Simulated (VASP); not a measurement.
# SnS (Fm-3m) in VASP: elastic constants with LDA

Aim: the elastic constants of SnS with LDA.

Program: VASP 6.6.1. These are calculated values, not measurements. Logs are shortened: lines on timing, memory, paths and dates and some standing lists are left out, and cuts for length are marked.

## (1) The structure

It takes space group Fm-3m (No. 225, cubic). Conventional cell: a = 5.680 Å, b = 5.680 Å, c = 5.680 Å, α = 90.00°, β = 90.00°, γ = 90.00°. Around Sn (site symmetry m-3m) lie 6 S at 2.84 Å. S (site symmetry m-3m) has 6 Sn at 2.84 Å as nearest neighbours.

Measurements of this composition are mostly on another form, of space group No. 62.

## (2) Elastic constants, LDA

Input file INCAR:

```
PREC = Accurate
ENCUT = 600
EDIFF = 1E-8
ISMEAR = 0
SIGMA = 0.01
LREAL = False
LASPH = True
NELM = 100
ALGO = Fast
ISIF = 3
LWAVE = False
LCHARG = False
NBANDS = 17
IBRION = 6
NFREE = 2
POTIM = 0.015
NSW = 1
```

Input file KPOINTS:

```
regular mesh
0
Gamma
  8 8 8
```

Input file POSCAR:

```
SnS
1.0
    0.0000000000      2.8400000000      2.8400000000
    2.8400000000      0.0000000000      2.8400000000
    2.8400000000      2.8400000000      0.0000000000
Sn S
1 1
Direct
    0.0000000000      0.0000000000      0.0000000000
    0.5000000000      0.5000000000      0.5000000000
```

Potentials or basis: VASP PAW LDA potentials, release 64 (Sn_d, S).

Launch:

```bash
$ cat potpaw_LDA.64/Sn_d/POTCAR potpaw_LDA.64/S/POTCAR > POTCAR
$ mpirun -np 1 vasp_std > vasp.out
```

OUTCAR:

```text
PREC = Accurate
   ENCUT = 600
   EDIFF = 1E-8
   ISMEAR = 0
   LREAL = False
   LASPH = True
   NELM = 100
   ISIF = 3
   IBRION = 6
   NFREE = 2
   POTIM = 0.015
   NSW = 1

 ion  position               nearest neighbor table
   1  0.000  0.000  0.000-   2 2.84   2 2.84   2 2.84   2 2.84   2 2.84   2 2.84
   2  0.500  0.500  0.500-   1 2.84   1 2.84   1 2.84   1 2.84   1 2.84   1 2.84

  LATTYP: Found a face centered cubic cell.
 ALAT       =     5.6800000000

  Lattice vectors:

 A1 = (   0.0000000000,   2.8400000000,   2.8400000000)
 A2 = (   2.8400000000,   0.0000000000,   2.8400000000)
 A3 = (   2.8400000000,   2.8400000000,   0.0000000000)

Analysis of symmetry for initial positions (statically):
=====================================================================
 Subroutine PRICEL returns:
 Original cell was already a primitive cell.

 Routine SETGRP: Setting up the symmetry group for a
 face centered cubic supercell.

 Subroutine GETGRP returns: Found 48 space group operations
 (whereof 48 operations were pure point group operations)
 out of a pool of 48 trial point group operations.

The static configuration has the point symmetry O_h .

Analysis of symmetry for dynamics (positions and initial velocities):
=====================================================================
 Subroutine PRICEL returns:
 Original cell was already a primitive cell.

 Routine SETGRP: Setting up the symmetry group for a
 face centered cubic supercell.

 Subroutine GETGRP returns: Found 48 space group operations
 (whereof 48 operations were pure point group operations)
 out of a pool of 48 trial point group operations.

The dynamic configuration has the point symmetry O_h .

 Subroutine INISYM returns: Found 48 space group operations
 (whereof 48 operations are pure point group operations),
 and found     1 'primitive' translations

[... 352 lines left out ...]
      6      -7.2909      2.00000
[... 457 lines left out ...]
      4     -14.3613      2.00000
      5     -14.3506      2.00000
      6      -5.7692      2.00000
[... 9 lines left out ...]
     16      18.1187      0.00000
     17      18.4065      0.00000

 [... further k-points ...]

------------------------ aborting loop because EDIFF is reached ----------------------------------------

  FORCE on cell =-STRESS in cart. coord.  units (eV):
  Direction    XX          YY          ZZ          XY          YZ          ZX
  --------------------------------------------------------------------------------------
  -------------------------------------------------------------------------------------
  Total        0.1230285      0.1210377      0.1210377     -0.0000000      0.0000000      0.0000000
  in kB        4.3026025      4.2329799      4.2329799     -0.0000000      0.0000000      0.0000000
  external PRESSURE =       4.2561874 kB  Pullay stress =       0.0000000 kB
[... 17 lines left out ...]
  FREE ENERGIE OF THE ION-ELECTRON SYSTEM (eV)
  ---------------------------------------------------
  free  energy   TOTEN  =       -10.0493579200 eV

  energy  without entropy=      -10.0493579200  energy(sigma->0) =      -10.04935792

 INTERNAL STRAIN TENSORS FROM STRAINED CELLS
 ============================================

 INTERNAL STRAIN TENSOR FOR ION    1 for displacements in x,y,z  (eV/Angst):
          X           Y           Z          XY          YZ          ZX
  --------------------------------------------------------------------------------
  x    -0.00000     0.00000    -0.00000     0.00000    -0.00000     0.00000
  y    -0.00000    -0.00000     0.00000    -0.00000    -0.00000     0.00000
  z     0.00000     0.00000    -0.00000     0.00000     0.00000    -0.00000

 INTERNAL STRAIN TENSORS FROM DISPLACED ATOMS
 ============================================

 INTERNAL STRAIN TENSOR FOR ION    1 for displacements in x,y,z  (eV/Angst):
          X           Y           Z          XY          YZ          ZX
  --------------------------------------------------------------------------------
  x     0.00000     0.00000     0.00000     0.00000     0.00000     0.00000
  y     0.00000     0.00000     0.00000     0.00000     0.00000     0.00000
  z     0.00000     0.00000     0.00000     0.00000     0.00000     0.00000

 INTERNAL STRAIN TENSOR FOR ION    2 for displacements in x,y,z  (eV/Angst):
          X           Y           Z          XY          YZ          ZX
  --------------------------------------------------------------------------------
  x     0.00000     0.00000     0.00000     0.00000     0.00000     0.00000
  y     0.00000     0.00000     0.00000     0.00000     0.00000     0.00000
  z     0.00000     0.00000     0.00000     0.00000     0.00000     0.00000

 Eigenvectors and eigenvalues of the dynamical matrix
 ----------------------------------------------------

   1 f  =    2.094597 THz    13.160744 2PiTHz   69.868250 cm-1     8.662555 meV
             X         Y         Z           dx          dy          dz
      0.000000  0.000000  0.000000     0.000000    0.470836    0.000000
      2.840000  2.840000  2.840000     0.000000   -0.882221    0.000000
[... 21 lines left out ...]
   6 f/i=    0.022896 THz     0.143857 2PiTHz    0.763714 cm-1     0.094688 meV
             X         Y         Z           dx          dy          dz
      0.000000  0.000000  0.000000     0.000000    0.000000    0.882221
      2.840000  2.840000  2.840000     0.000000    0.000000    0.470836

--------------------------------------------------------------------------------------------------------

 ELASTIC MODULI CONTR FROM IONIC RELAXATION (kBar)
 Direction    XX          YY          ZZ          XY          YZ          ZX
 --------------------------------------------------------------------------------
 XX           0.0000      0.0000      0.0000      0.0000      0.0000      0.0000
 YY           0.0000      0.0000      0.0000      0.0000      0.0000      0.0000
 ZZ           0.0000      0.0000      0.0000      0.0000      0.0000      0.0000
 XY           0.0000      0.0000      0.0000      0.0000      0.0000      0.0000
 YZ           0.0000      0.0000      0.0000      0.0000      0.0000      0.0000
 ZX           0.0000      0.0000      0.0000      0.0000      0.0000      0.0000
 --------------------------------------------------------------------------------

 TOTAL ELASTIC MODULI (kBar)
 Direction    XX          YY          ZZ          XY          YZ          ZX
 --------------------------------------------------------------------------------
 XX        1712.9327    151.9460    151.9460     -0.0000      0.0000     -0.0000
 YY         151.9460   1712.9327    151.9460      0.0000     -0.0000     -0.0000
 ZZ         151.9460    151.9460   1712.9327      0.0000     -0.0000      0.0000
 XY          -0.0000      0.0000      0.0000    204.1532      0.0000     -0.0000
 YZ           0.0000     -0.0000     -0.0000      0.0000    204.1532      0.0000
 ZX          -0.0000     -0.0000      0.0000     -0.0000      0.0000    204.1532
 --------------------------------------------------------------------------------
```

OSZICAR:

```text
N       E                     dE             d eps       ncg     rms          rms(c)
DAV:   1     0.137748788068E+03    0.13775E+03   -0.10855E+04  1020   0.169E+03
DAV:   2     0.262218080631E+01   -0.13513E+03   -0.13042E+03  1106   0.374E+02
DAV:   3    -0.999184443223E+01   -0.12614E+02   -0.12513E+02  1232   0.967E+01
[... 230 lines left out ...]
RMM:   8    -0.100493580236E+02    0.28602E-04   -0.45096E-05  2133   0.319E-02    0.667E-03
RMM:   9    -0.100493582078E+02   -0.18420E-06   -0.52851E-06  2380   0.144E-02    0.390E-03
RMM:  10    -0.100493579209E+02    0.28688E-06   -0.91026E-07  2027   0.640E-03    0.107E-03
RMM:  11    -0.100493579331E+02   -0.12148E-07   -0.27827E-07  2106   0.299E-03    0.729E-04
RMM:  12    -0.100493579203E+02    0.12752E-07   -0.29046E-08  1792   0.112E-03    0.225E-04
RMM:  13    -0.100493579200E+02    0.35425E-09   -0.16009E-08  1585   0.733E-04
  17 F= -.10049358E+02 E0= -.10049358E+02  d E =-.698796E-20
```

stdout:

```text
POSCAR found type information on POSCAR SnS
 POSCAR found :  2 types and       2 ions
 scaLAPACK will be used
 LDA part: xc-table for (Slater(with rela. corr.)+CA(PZ))
 , standard interpolation
 POSCAR, INCAR and KPOINTS ok, starting setup
 FFT: planning ... GRIDC
[... 45 lines left out ...]
 Finite differences progress:
 bond charge predicted
 num prob  num prob  num prob RMM:  12    -0.100493568418E+02    0.19643E-07   -0.64198E-09  1472   0.693E-04    0.145E-04
 num prob  num prob  num prob  num prob  num prob RMM:  13    -0.100493568411E+02    0.73805E-09   -0.59865E-09  1488   0.582E-04
 Finite differences progress:
 bond charge predicted
 Finite differences progress:
 bond charge predicted
 num prob RMM:  12    -0.100493579185E+02    0.16670E-07   -0.39951E-08  1846   0.198E-03    0.794E-05
 num prob  num prob RMM:  13    -0.100493579199E+02   -0.13847E-08   -0.14860E-08  1555   0.955E-04
 Finite differences progress:
 bond charge predicted
 Finite differences progress:
```

It took 5.9 min on 1 thread of Intel Xeon 6975P-C (Granite Rapids), shared host; peak memory 0.39 GiB.

What came out:

- Elastic constants C11, C12, C44: 172, 16, 20 GPa
- Voigt bulk modulus: 68 GPa
- Highest phonon frequency at Γ, LO-TO splitting left out: 70 cm⁻¹

Phonon frequencies in cm⁻¹ (negative: imaginary):
```csv
q point,frequencies
"(0.000, 0.000, 0.000)",-1 -1 -1 70 70 70
```

Elastic tensor in Voigt notation (GPa, in the Cartesian axes of the cell as first typed):
```
172  16  16   0   0   0
 16 172  16   0   0   0
 16  16 172   0   0   0
  0   0   0  20   0   0
  0   0   0   0  20   0
  0   0   0   0   0  20
```

Clamped-ion elastic tensor (GPa):
```
172  16  16   0   0   0
 16 172  16   0   0   0
 16  16 172   0   0   0
  0   0   0  20   0   0
  0   0   0   0  20   0
  0   0   0   0   0  20
```

Pressure term: the cell is under a pressure of 0.42 GPa, the mean of the first three numbers on OUTCAR's first "in kB" line. That line isn't among those quoted here. By the convention of its IBRION = 6 tables, VASP leaves the pressure out of the nine constants of the upper-left block (C11, C12, …, C33). The slopes of stress against strain, which give the moduli and decide stability, include it. So 0.42 GPa was added to those nine, and the others, such as C44, are unchanged. That makes C11 172 GPa in place of 171, and the Voigt bulk modulus 68 GPa in place of 67. The table in the OUTCAR excerpt is as VASP printed it.
